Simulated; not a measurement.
**Structure optimisation: tin, A15**

Theory: DFT, PBEsol, plane waves (420 eV) with PAW, scalar-relativistic. (PAW data from PBE, frozen cores regenerated.)

k-point mesh 4×4×4, Fermi-Dirac smearing 0.1 eV, no spin polarisation. Cell and atoms relax.

Starting structure:

```yaml
crystal:
  lattice:
    - [6.0756993416, 0.0, 0.0]
    - [0.0, 6.0756993416, 0.0]
    - [0.0, 0.0, 6.0756993416]
  atoms:
    - { symbol: Sn, position: [0.0, 0.0, 0.0] }
    - { symbol: Sn, position: [0.5, 0.5, 0.5] }
    - { symbol: Sn, position: [0.25, 0.0, 0.5] }
    - { symbol: Sn, position: [0.75, 0.0, 0.5] }
    - { symbol: Sn, position: [0.5, 0.25, 0.0] }
    - { symbol: Sn, position: [0.5, 0.75, 0.0] }
    - { symbol: Sn, position: [0.0, 0.5, 0.25] }
    - { symbol: Sn, position: [0.0, 0.5, 0.75] }
hamiltonian:
  xc: pbesol
  pseudopotentials:
    kind: paw
    paw:
      Sn: "pseudopotentials/Sn.paw"
basis:
  ecutwfc: 420
  fft_grid_basis: typed
kpoints:
  mp_grid: { grid: [4, 4, 4], shift: [0, 0, 0] }
magnetization:
  spin_polarized: false
scf:
  occupations: { method: fermi_dirac, width: 0.1 }
relax:
  max_steps: 60
  f_tol: 0.01
  cell: {}
```

Task: What cell does the relaxation end in?

Result: Pm-3n with a = 6.009 Å; 27.13 Å³ per atom against 28.03 at the start (-3.2 %).

Task: How much energy does the relaxation gain?

Result: 4.6 meV per atom.

Path of the relaxation (the plane waves are chosen anew near the end, which can shift the energy a little):

```tsv
step	E − E(final) (meV/atom)	V (Å³/atom)	P (GPa)	max force (eV/Å)
0	4.63	28.035	-1.56	0.000
1	0.20	26.839	0.52	0.000
2	-0.18	27.128	-0.03	0.000
3	0.00	27.128	-0.03	0.000
```

Cost: the PBEsol relaxation behind this (8 atoms in its input) needed 12 s on 4 threads of Arm Neoverse V1, with a peak memory of 0.71 GiB. Command: `dft run input.yaml --threads 4 --pin off --max-ram 8192MiB --backend cpu --events-out ev --progress --plain --runs-dir out`. The host was shared, so the time is rough. The program was a development build.
